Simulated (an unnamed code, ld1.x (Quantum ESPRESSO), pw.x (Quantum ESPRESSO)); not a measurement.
Equation-of-state test of one PAW potential (Os (Z = 76))

```json
{
 "Element": "Os",
 "Generator": "ld1.x (Quantum ESPRESSO) 7.5",
 "Type": "PAW",
 "Functional": "PBE",
 "Relativity": "scalar-relativistic",
 "Frozen core": "[Kr] 4d10 4f14",
 "Valence charge": "16",
 "Reference configuration": "5s2 5p6 5d7 6s1 6p0",
 "Partial waves": "5s (bound): rcut 1.30, rcutus 1.45 bohr; 6s (bound): rcut 1.30, rcutus 1.45 bohr; 5p (bound): rcut 1.85, rcutus 2.05 bohr; 6p (bound, empty): rcut 1.85, rcutus 2.05 bohr; 5d (bound): rcut 1.30, rcutus 1.65 bohr; 5d channel at 2.25 Ry: rcut 1.30, rcutus 1.65 bohr; 5f channel at 0.15 Ry: rcut 1.80, rcutus 1.95 bohr",
 "Local potential": "all-electron potential smoothed inside 2.00 bohr (lloc = -1)",
 "Core correction": "Bessel-smoothed model core inside 1.00 bohr",
 "Augmentation charge": "BESSEL, radius 0.95 bohr"
}
```

Atomic tests: configuration tests: test run stopped at test 6 of 7 (negative rho); lowest eigenvalue of the overlap operator: -77.84 (d channel); it is negative, so in a basis up to 400 Ry S is not positive definite.

Crystal test: sc Os in pw.x 7.5, no spin, 13³ k-points, Fermi–Dirac smearing 0.01 Ry, cutoffs 40/340 Ry. The lattice is a test structure that the element need not adopt, and mesh and smearing are coarse.

pw.x input:

```
&control
  calculation='scf', prefix='x', pseudo_dir='./', outdir='./tmp', tstress=.true., disk_io='none'
/
&system
  ibrav=0, nat=1, ntyp=1, ecutwfc=40, ecutrho=340, nbnd=16,
  occupations='smearing', smearing='fd', degauss=0.01
/
&electrons
  conv_thr=1e-09, mixing_beta=0.4, electron_maxstep=70
/
ATOMIC_SPECIES
Os 1.0 Os.UPF
CELL_PARAMETERS angstrom
  2.55815663 0.00000000 0.00000000
  0.00000000 2.55815663 0.00000000
  0.00000000 0.00000000 2.55815663
ATOMIC_POSITIONS crystal
Os 0.0000 0.0000 0.0000
K_POINTS automatic
13 13 13 0 0 0
```

```bash
pw.x < Os.scf.in > Os.scf.out
```

Q: How does the run end?

A: Failed (cdiaghg: S matrix not positive definite). The atomic test gives a lowest overlap eigenvalue of -77.84 in the d channel. The ghost test of this file was not conclusive. Its overlap operator is not positive definite. Atomic configuration tests: test run stopped at test 6 of 7 (negative rho). The log shows:

```
Message from routine setup:
     using ibrav=0 with symmetry is DISCOURAGED, use correct ibrav instead
     lattice parameter (alat)  =       4.8342  a.u.
     unit-cell volume          =     112.9739 (a.u.)^3
     number of electrons       =        16.00
     number of Kohn-Sham states=           16
     kinetic-energy cutoff     =      40.0000  Ry
     charge density cutoff     =     340.0000  Ry
     scf convergence threshold =      1.0E-09
     Exchange-correlation= SLA  PW   PBX  PBC
     number of k points=    84  Fermi-Dirac smearing, width (Ry)=  0.0100
     iteration #  1     ecut=    40.00 Ry     beta= 0.40
     Error in routine cdiaghg (54):
     S matrix not positive definite
```
